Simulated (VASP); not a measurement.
# Ba₈O₇: saddle point by the improved dimer method

Ba₈O₇, defect, 15 atoms in the cell. PBE, improved dimer method; PAW potentials Ba_sv, O (PBE set).

Path: a O atom hops into a neighbouring O vacancy; Charge of the cell: 2; Atoms free in the vibrations (from 0): 2, 4, 6, 7, 8.

## Input

INCAR.step1:
```
SYSTEM = Ba8O7
PREC     = Accurate       ! precision mode
ENCUT    = 400            ! plane-wave cutoff, eV
EDIFF    = 1E-7           ! SCF threshold, eV
ISMEAR   = 0              ! smearing method
SIGMA    = 0.05           ! smearing width, eV
LREAL    = .False.        ! projectors in reciprocal space
LASPH    = .True.         ! aspherical terms in the spheres
NELM     = 100            ! most SCF steps
ALGO     = Normal         ! electronic algorithm
LWAVE    = .False.        ! write WAVECAR
LCHARG   = .False.        ! write CHGCAR
ISYM     = 0            
NELECT   = 120.0        
KPAR     = 4            
IBRION   = 2              ! ionic algorithm
NSW      = 100            ! ionic steps
ISIF     = 2              ! what is computed and relaxed
EDIFFG   = -0.005         ! ionic threshold
POTIM    = 0.5            ! step
```

INCAR.step2, as INCAR.step1 but for:
```
- EDIFF = 1E-7
- EDIFFG = -0.005
+ EDIFF = 1E-6
+ EDIFFG = -0.02
```

INCAR.step3, as INCAR.step2 but for:
```
- IBRION = 2
- NSW = 100
- ISIF = 2
- POTIM = 0.5
+ IBRION = 44
+ NSW = 600
```

INCAR.step4, as INCAR.step3 but for:
```
- EDIFF = 1E-6
- IBRION = 44
- NSW = 600
- EDIFFG = -0.02
+ EDIFF = 1E-7
+ IBRION = 5
+ NFREE = 2
+ POTIM = 0.015
+ NSW = 1
```

KPOINTS:
```
k-points
0
Gamma
  2 2 2
```

POSCAR.step1:
```
Ba8O7
1.0
    0.0000000000      5.5000000000      5.5000000000
    5.5000000000      0.0000000000      5.5000000000
    5.5000000000      5.5000000000      0.0000000000
Ba O
8 7
Direct
    0.0000000000      0.0000000000      0.0000000000
    0.0000000000      0.0000000000      0.5000000000
    0.0000000000      0.5000000000      0.0000000000
    0.0000000000      0.5000000000      0.5000000000
    0.5000000000      0.0000000000      0.0000000000
    0.5000000000      0.0000000000      0.5000000000
    0.5000000000      0.5000000000      0.0000000000
    0.5000000000      0.5000000000      0.5000000000
    0.2500000000      0.2500000000      0.7500000000
    0.2500000000      0.7500000000      0.2500000000
    0.2500000000      0.7500000000      0.7500000000
    0.7500000000      0.2500000000      0.2500000000
    0.7500000000      0.2500000000      0.7500000000
    0.7500000000      0.7500000000      0.2500000000
    0.7500000000      0.7500000000      0.7500000000
```

POSCAR.step2:
```
Ba8O7
1.0
    0.0000000000      5.5000000000      5.5000000000
    5.5000000000      0.0000000000      5.5000000000
    5.5000000000      5.5000000000      0.0000000000
Ba O
8 7
Direct
    0.0000000000      0.0000000000      0.0000000000
    0.0000000000      0.0000000000      0.5000000000
    0.0000000000      0.5000000000      0.0000000000
    0.0000000000      0.5000000000      0.5000000000
    0.5000000000      0.0000000000      0.0000000000
    0.5000000000      0.0000000000      0.5000000000
    0.5000000000      0.5000000000      0.0000000000
    0.5000000000      0.5000000000      0.5000000000
    0.2500000000      0.2500000000      1.2500000000
    0.2500000000      0.7500000000      0.2500000000
    0.2500000000      0.7500000000      0.7500000000
    0.7500000000      0.2500000000      0.2500000000
    0.7500000000      0.2500000000      0.7500000000
    0.7500000000      0.7500000000      0.2500000000
    0.7500000000      0.7500000000      0.7500000000
```

POSCAR.step3:
```
Ba8O7                                   
1.0
    0.0000000000      5.5000000000      5.5000000000
    5.5000000000      0.0000000000      5.5000000000
    5.5000000000      5.5000000000      0.0000000000
Ba O
8 7
Direct
   -0.0126724612      0.0040459044      0.9861312402
    0.9946637143      0.9942481166      0.4879262521
    0.9563413414      0.5405125618      0.9814153091
    0.9867201279      0.5119973896      0.4890726989
    0.5427156980      0.9534476104      0.9841491971
    0.5081607175      0.9909717037      0.4825677303
    0.5030932214      0.5072991991      0.9804189772
    0.5023370143      0.5059727471      0.4824010005
    0.2548316004      0.2522049980      0.9803436729
    0.2514654178      0.7462982700      0.2336946462
    0.2530903341      0.7559999471      0.7268219655
    0.7448528915      0.2517028098      0.2364529506
    0.7607309196      0.2416605703      0.7290286305
    0.7545979353      0.7479494691      0.2346645133
    0.7491122026      0.7509827713      0.7256445480

   -0.0486415552     -0.0486423601     -0.0229524557
   -0.0486404439     -0.0486409840      0.0228170957
   -0.0256892175     -0.0258246708      0.0000000113
   -0.0714582459     -0.0715934712     -0.0000009892
   -0.0258246309     -0.0256893574      0.0000010231
   -0.0715936741     -0.0714581961     -0.0000000447
   -0.0486425019     -0.0486418181     -0.0228171254
   -0.0486412921     -0.0486404963      0.0229525063
    0.6809801141      0.6809800909      0.0000000805
   -0.0486415225     -0.0486414467      0.0000000307
   -0.0486414142     -0.0486413506      0.0000000333
   -0.0486413963     -0.0486415159      0.0000000122
   -0.0486413527     -0.0486414947      0.0000000226
   -0.0486414300     -0.0486414191     -0.0000001016
   -0.0486414370     -0.0486415099     -0.0000000991
```

POSCAR.step4:
```
Ba8O7
1.0
    0.0000000000      5.5000000000      5.5000000000
    5.5000000000      0.0000000000      5.5000000000
    5.5000000000      5.5000000000      0.0000000000
Ba O
8 7
Selective dynamics
Direct
    0.9989074062      0.9992863410      0.9872728082  F F F
    0.9990689365      0.9995496281      0.4797700779  F F F
    0.9388385516      0.5206091475      0.0030436484  T T T
    0.9896420116      0.5154136364      0.4801587705  F F F
    0.5201087049      0.9391132133      0.0031178252  T T T
    0.5149879022      0.9902905897      0.4800690534  F F F
    0.4831181397      0.4835942279      0.9749629706  T T T
    0.4830242237      0.4834500168      0.5245204682  T T T
    0.2914164229      0.2917388543      0.9424273092  T T T
    0.2600134152      0.7249827663      0.2404316770  F F F
    0.2464197239      0.7938540626      0.7126975039  F F F
    0.7251559170      0.2603443273      0.2401906811  F F F
    0.7935956249      0.2463622180      0.7128710360  F F F
    0.7527821767      0.7532296073      0.2560111142  F F F
    0.7529615180      0.7534754316      0.7031883884  F F F
```

POSCAR.step5:
```
Ba8O7
1.0
    0.0000000000      5.5000000000      5.5000000000
    5.5000000000      0.0000000000      5.5000000000
    5.5000000000      5.5000000000      0.0000000000
Ba O
8 7
Selective dynamics
Direct
    0.0000001601      0.0000000849      0.9999998514  F F F
    0.9921822184      0.9921820527      0.5078178858  F F F
    0.9921822689      0.5078178279      0.9921820448  T T T
    0.9921822568      0.5078178199      0.5078178816  F F F
    0.5078177369      0.9921821815      0.9921821184  T T T
    0.5078177395      0.9921821725      0.5078179538  F F F
    0.5078177737      0.5078179456      0.9921821241  T T T
    0.4999998443      0.4999999099      0.5000001422  T T T
    0.2500000004      0.2500000011      0.7499999986  T T T
    0.2500000002      0.7500000009      0.2500000006  F F F
    0.2500000000      0.7500000019      0.7499999965  F F F
    0.7500000014      0.2499999987      0.2500000036  F F F
    0.7499999996      0.2500000018      0.7499999985  F F F
    0.7499999989      0.7499999991      0.2500000017  F F F
    0.7500000008      0.7500000015      0.7499999983  F F F
```

Commands (each step's output is kept before the next begins):
```
cat potpaw_PBE.64/Ba_sv/POTCAR potpaw_PBE.64/O/POTCAR > POTCAR
cp INCAR.step1 INCAR
cp POSCAR.step1 POSCAR
mpirun -np 8 vasp_std > vasp.out
cp INCAR.step2 INCAR
cp POSCAR.step2 POSCAR
mpirun -np 8 vasp_std > vasp.out
# the block under the positions in POSCAR is the starting axis: the straight line between the two relaxed ends
cp INCAR.step3 INCAR
cp POSCAR.step3 POSCAR
mpirun -np 8 vasp_std > vasp.out
# POSCAR: the saddle point
cp INCAR.step4 INCAR
cp POSCAR.step4 POSCAR
mpirun -np 8 vasp_std > vasp.out
# POSCAR: the relaxed minimum
cp POSCAR.step5 POSCAR
mpirun -np 8 vasp_std > vasp.out
```

## Result

- Barrier (eV): 0.599
- Barrier with zero-point energies (eV): 0.611
- Imaginary frequency (cm⁻¹): 40
- Imaginary modes at the saddle: 1
- Attempt frequency (THz): 1.0
- Force evaluations of the dimer: 88
- Largest force left (eV/Å): 0.0184

Vibrations (cm⁻¹; a negative value is imaginary):

| Mode | Minimum | Saddle |
|---|---|---|
| 1 | 261 | 498 |
| 2 | 209 | 269 |
| 3 | 190 | 184 |
| 4 | 153 | 140 |
| 5 | 130 | 124 |
| 6 | 130 | 123 |
| 7 | 124 | 110 |
| 8 | 111 | 110 |
| 9 | 111 | 90 |
| 10 | 82 | 85 |
| 11 | 82 | 82 |
| 12 | 72 | 81 |
| 13 | 65 | 69 |
| 14 | 60 | 63 |
| 15 | 60 | -40 |

Harmonic rate, classical:

| Temperature (K) | Jumps per second |
|---|---|
| 300 | 86 |
| 600 | 9.3e+06 |
| 900 | 4.4e+08 |

The cell is BaO (16 atoms) with one O atom missing.

Limits: the cell holds 15 atoms, so the vacancy or interstitial meets its own images and the barrier isn't that of a lone defect; the cell is charged against a uniform background; the barrier compares two equally charged cells; the attempt frequency counts five atoms alone, the hopping one and four around it, while all others are held.

VASP 6.6.1 took 2082 s on 8 cores (AMD EPYC 9R45 (Zen 5)), a shared host.
